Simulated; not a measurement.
A relaxed cell of Mg2SiN is given with its symmetry left out. The cell was found from a structure generator's guess, not taken from experiment.

All numbers below come from DFT PBE, scalar-relativistic, plane waves, PAW. Cutoff 420 eV, Γ-centred mesh, Gaussian smearing, no spin polarisation.

```xyz
4
Lattice="2.7707 0.0000 0.0000 0.0000 2.7707 0.0000 0.0000 0.0000 6.9924" Properties=species:S:1:pos:R:3 pbc="T T T"
Mg    1.3854    1.3854    1.2364
Mg    1.3854    1.3854    5.7560
Si    0.0000    0.0000    3.4962
N     0.0000    0.0000    0.0000
```

Energies over the elements count from the elements' standard structures at the same level (N₂ as a molecule), with no fitted energy shifts.

(1) Find its symmetry and describe it.

(2) How far does it lie from the elements in energy?

(3) Is it a metal?

Results:

(1) P4/mmm (No. 123). Conventional cell: a = 2.771 Å, c = 6.992 Å. Mg is surrounded by 4 N at 2.32 Å, 1 Mg at 2.47 Å, 4 Mg at 2.77 Å and 4 Si at 2.99 Å; Si has 4 Si at 2.77 Å and 8 Mg at 2.99 Å; around N lie 8 Mg at 2.32 Å and 4 N at 2.77 Å.

(2) +0.05 eV/atom. A positive value: parting into the elements would lower its energy.

(3) Yes, bands cross the Fermi level on the 16×16×8 mesh.

The last run used a 16×16×8 mesh (in the run's order of axes) for its 4-atom cell and Gaussian smearing of 0.10 eV. An odd number of electrons in the primitive cell allows no gap without spin; a larger cell or a magnetic state could open one. Symmetry constrained the relaxation, so the result can be a saddle point. Another cell of Mg2SiN relaxed alike, in P6_3/mmc, lies 0.30 eV/atom lower, so this cell isn't the stable form at this level.

Wall-clock times, where recorded: PBE single point (3 runs, 4 atoms), 2.3 to 39 s each; PBE cell relaxation (3 runs, 4 to 8 atoms), 39 to 79 s each. They ran on one thread of Arm Neoverse V1. Launch command: `dft run input.yaml --threads 1 --pin off --max-ram 2560MiB --backend cpu --events-out ev --progress --plain --runs-dir out`. This isn't a like-for-like benchmark. The hosts were shared with other jobs. The program was a development build.
